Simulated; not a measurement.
Level of theory: DFT, r²SCAN, scalar-relativistic, no spin polarisation; plane waves to 500 eV with PAW datasets, Γ-centred 8×8×8 mesh, 0.05 eV Gaussian smearing. The datasets are the program's generated set soft_2.

A crystal of composition XB6, relaxed at this level of theory, gives this pattern between 10° and 80°.

Cu Kα1 powder pattern (kinematic, no thermal factors).
```
2θ (°)  relative intensity
 21.62                  80
 30.76                 100
 37.91                  42
 44.06                  21
 49.59                  53
 54.69                  33
 64.07                  12
 68.47                  29
 72.75                  21
 76.92                  15
```

Problem. Which lattice and cell does the pattern come from?

Solution. Cubic, space group Pm-3m (No. 221), a = 4.108 Å, b = 4.108 Å, c = 4.108 Å, α = 90.00°, β = 90.00°, γ = 90.00°. The line positions fix the lattice at most, not the space group, and lines under 1 % of the strongest aren't listed; this is the group of the computed cell.

A compound XB6 has these computed properties.

```
Band gap                                              : zero (metallic)
Density of states at the Fermi level                  : 0.21 states/(eV·atom)
Bader charges                                         : X 2.06; B -0.34 e
f electrons (orthogonalised atomic orbitals)          : X 0.81
Formation energy from the elements (0 K, uncorrected) : -0.53 eV/atom
Bulk modulus (Birch–Murnaghan)                        : 203 GPa
Pressure derivative B0′                               : 3.7
```

Sites: X on 1a, B on 6f.

Problem. Which element is X?
A. Th
B. Ra
C. Pa
D. Ac

Solution. A. X is Th, so the compound is ThB6.

The start was a prototype's sites filled with these elements; the Crystallography Open Database holds the compound in this structure.

Scalar-relativistic only: spin–orbit splittings of the heavy atoms' levels are missing.

Wall times with 7 atoms in the input, where recorded: r2SCAN relaxation (5 runs), 11 to 24 s each; r2SCAN single point, 19 s. They ran on 8 threads (processor not recorded). This isn't a like-for-like benchmark. The program was a development build.
